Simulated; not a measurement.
Level: a composed functional ({exchange: {pbe: {weight: 1.0, kappa: 0.947, mu: 0.2}}, correlation: pbe}), no spin polarisation; 420 eV; 4×4×3 Γ-centred mesh; tetrahedron occupations; fixed geometry.

Computed maps in the lattice plane spanned by a (left to right, 4.65 Å, 14 points from zero) and c (bottom to top, 7.38 Å, 22 points from zero), 86° apart, at height 0.261 along b. The fields are smooth PAW ones with compensation charges, not the true ones near nuclei.

Valence density. Digits on a logarithmic scale: 0 up to 0.03 e/Å³, each further digit a factor of 1.6, 9 from 1.3 e/Å³ up:
```
64333345799998
55555444679987
55676654456665
56899865444444
57999975432334
58999986432224
57999986421123
46899875321123
35677654321112
34555543210012
23444432110001
23455432110011
23799732111111
24999942211112
24999953221122
23599743322222
22344333333333
32222233455554
43222234678875
53222235799997
64222236899998
64322235899999
```

ELF. Ten even steps from '0' (0.00) to '9' (0.71):
```
43333223541135
34666533455554
46555564344443
65433456433334
65200156631225
64100046731126
75200146741126
86532457731125
78765677521014
68999986310013
56656764210012
31011023210012
20366301211112
10543611211123
20544611211123
30155302321123
33000013322222
33321234444433
32222334455554
42111234552255
43111134520015
43211124520015
```

**Question.** The cell is MgTlSb. Which atoms lie within 0.2 Å of this plane, and where (fractions of a and c)?

**Answer.** Sb at (0.26, 0.73), Tl at (0.76, 0.02), Mg at (0.26, 0.35). The whole cell:
```
Sb Tl Mg
1.0
     4.65006    0.09354    0.16274
     0.09354    4.72825   -0.05778
     0.25367   -0.09007    7.37286
Sb Tl Mg
2 2 2
Direct
  0.25731 0.26129 0.72639
  0.72235 0.72472 0.26274
  0.75781 0.26728 0.01505
  0.25342 0.76914 0.98195
  0.25576 0.28583 0.34593
  0.71609 0.71744 0.67666
```

Origin: a cell with some sites substituted, so it need not be a known compound. Caveats: empty levels are not fully converged; the k mesh is coarse if the cell is a metal; atoms or cell far from equilibrium.

The run behind this (6 atoms in its input) took 72 s on one thread (processor not recorded). The program was a development build.
